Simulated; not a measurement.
These are results of DFT PBE, scalar-relativistic, plane waves, PAW, and for the lanthanide a 4f-in-core norm-conserving potential, in the program, not measurements. All cells share a 770 eV cutoff and Γ-centred k meshes spaced about 0.3 Å⁻¹ or finer (0.25 for metals, 2π included). No spin polarisation.

Temperature and zero-point effects are left out.

Two relaxed structures of ErB2:

1.

```yaml
crystal:
  lattice:
    - [-2.54091, 2.54091, 1.58464]
    - [2.54091, -2.54091, 1.58464]
    - [2.54091, 2.54091, -1.58464]
  atoms:
    - { symbol: Er, position: [0.00000, 0.00000, 0.00000] }
    - { symbol: B, position: [0.00000, 0.50000, 0.50000] }
    - { symbol: B, position: [0.50000, 0.00000, 0.50000] }
```

2.

```yaml
crystal:
  lattice:
    - [1.86421, -5.68226, 0.00000]
    - [1.86421, 5.68226, 0.00000]
    - [0.00000, 0.00000, 3.81319]
  atoms:
    - { symbol: Er, position: [0.85453, 0.14547, 0.75000] }
    - { symbol: Er, position: [0.14547, 0.85453, 0.25000] }
    - { symbol: B, position: [0.61915, 0.38085, 0.75000] }
    - { symbol: B, position: [0.38085, 0.61915, 0.25000] }
    - { symbol: B, position: [0.50000, 0.50000, 0.00000] }
    - { symbol: B, position: [0.50000, 0.50000, 0.50000] }
```

Task: Which is lower in energy, and by how much?

Result: Cell 2 is lower, by 90 meV/atom. Cell 1 has space group I4/mmm (No. 139), 13.6 Å³/atom and no gap on its mesh; cell 2 has space group Cmcm (No. 63), 13.5 Å³/atom and no gap. Counting B atoms around Er (those within 1.25 times the shortest such distance or 1.15 times the sum of covalent radii; a plus sign parts nearer from farther groups), cell 1 has Er 4+8 and cell 2 has Er 9. Cell 1 and cell 2 both hold B–B chains. In cell 1, Er has 4 B at 2.54 Å, 8 B at 2.99 Å and 2 Er at 3.17 Å; B has 2 B at 1.58 Å, 2 Er at 2.54 Å and 4 Er at 2.99 Å. In cell 2, Er has 9 B at 2.67–2.68 Å; B on a site of symmetry m2m is surrounded by 2 B at 1.66 Å and 5 Er at 2.67–2.68 Å; B on a site of symmetry 2/m has 2 B at 1.66 Å, 2 B at 1.91 Å and 4 Er at 2.67 Å. Both come from trial cells of a structure search, whose lowest cell (AlB2 type, P6/mmm, 11.7 Å³/atom) lies 241 meV/atom below the lower of the two. The part of the Crystallography Open Database at hand lists ErB2 in space group No. 191, which no cell shown has.

Cells relaxed within their symmetry can be saddle points. Some candidate types were left out of the draw beforehand, so a known form may be missing.

The lanthanide is trivalent by construction, without f bands, f moments or other valences.

Run times: 3 of the runs behind this (PBE cell relaxation; inputs of 3 to 6 atoms) took 40 s to 5.1 min of wall time each, on one thread of Arm Neoverse V2. Launch command: `dft run input.yaml --threads 1 --pin off --max-ram 2816MiB --backend cpu --events-out ev --progress --plain --runs-dir out`. The hosts were shared, so the times are rough. The program was a development build.
